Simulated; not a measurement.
CsCl (rocksalt structure)

Level of theory: DFT, PBEsol, scalar-relativistic, no spin polarisation; plane waves to 420 eV with PAW datasets, 8×8×8 k-mesh; PAW files: the program's generated set soft_2.

```
Cs Cl
1.0
     0.00000    3.44894    3.44894
     3.44894    0.00000    3.44894
     3.44894    3.44894    0.00000
Cs Cl
1 1
Cartesian
  3.4489 3.4489 3.4489
  0.0000 0.0000 0.0000
```

The start was a prototype's sites filled with these elements; the Crystallography Open Database holds the compound in this structure.

Problem. What is the high-frequency dielectric tensor ε∞ (density-functional perturbation theory, local fields included)?

Solution. 2.50 (isotropic)

Problem. What is the static dielectric tensor, the lattice's part included?

Solution. 6.06 (isotropic)

Problem. Give the Born effective charges (a third of the trace, site by site).

Solution. Cs 1.26; Cl -1.26 e.

Problem. List the optical modes at the zone centre without the LO–TO term, with degeneracy and infrared intensity.

Solution. 
```csv
ω (cm⁻¹),degeneracy,IR intensity ((D/Å)²/u)
98,3,3.91
```

Problem. Where do the optical modes lie for q → 0 along (0.00, 0.00, 1.00), with the long-range field?

Solution. 98 (×2), 152 cm⁻¹.

Problem. Where do the optical modes lie for q → 0 along (0.00, 1.00, 0.00), with the long-range field?

Solution. 98 (×2), 152 cm⁻¹.

Problem. Sketch the imaginary part of the dielectric function for independent particles (no excitons, no local fields), averaged over directions.

Solution. On a grid of 0.25 eV up to 12 eV it peaks at 9.50 eV with ε2 = 3.8; the gap on the mesh is 4.89 eV, and the smallest direct one, where absorption can begin, 4.94 eV.
| ħω (eV) | ε2 |
| --- | --- |
| 0.00 | 0.00 |
| 0.50 | 0.00 |
| 1.00 | 0.00 |
| 1.50 | 0.00 |
| 2.00 | 0.00 |
| 2.50 | 0.00 |
| 3.00 | 0.00 |
| 3.50 | 0.00 |
| 4.00 | 0.00 |
| 4.50 | 0.00 |
| 5.00 | 0.14 |
| 5.50 | 0.73 |
| 6.00 | 1.25 |
| 6.50 | 1.70 |
| 7.00 | 2.43 |
| 7.50 | 2.74 |
| 8.00 | 1.74 |
| 8.50 | 3.74 |
| 9.00 | 2.47 |
| 9.50 | 3.77 |
| 10.00 | 2.32 |
| 10.50 | 1.62 |
| 11.00 | 0.91 |
| 11.50 | 1.95 |
| 12.00 | 2.83 |

An ε∞ of 2.50 means a refractive index of √ε∞ = 1.58 below the gap, far above the lattice modes.

With one infrared-active mode the Lyddane–Sachs–Teller relation ties the modes to the static constant, ε0 = 6.06, which is built from the same mode and Born charges: ω_LO = ω_TO √(ε0/ε∞) = 97.5 × √(6.06/2.50) = 152 cm⁻¹, and the run has a mode at 152 cm⁻¹.

The mean Born charge of Cs is 1.26 against a formal +1. It exceeds the formal charge because moving the ion changes its mixing with the anions' p states, and electrons flow along the bond.

Semilocal functionals make the gap too small and so ε∞ somewhat too large. For elements this heavy, spin–orbit coupling would shift levels and gaps; it isn't included here.

Wall-clock times: PBEsol single point (2 atoms), 6.2 s; PBEsol phonon run, 8.5 s. They ran on 4 threads of Arm Neoverse V1. Launch command: `dft run input.yaml --threads 4 --pin off --max-ram 8192MiB --backend cpu --events-out ev --progress --plain --runs-dir out`. The times give a sense of scale, and aren't a controlled comparison. The hosts were shared, and the program was a development build.
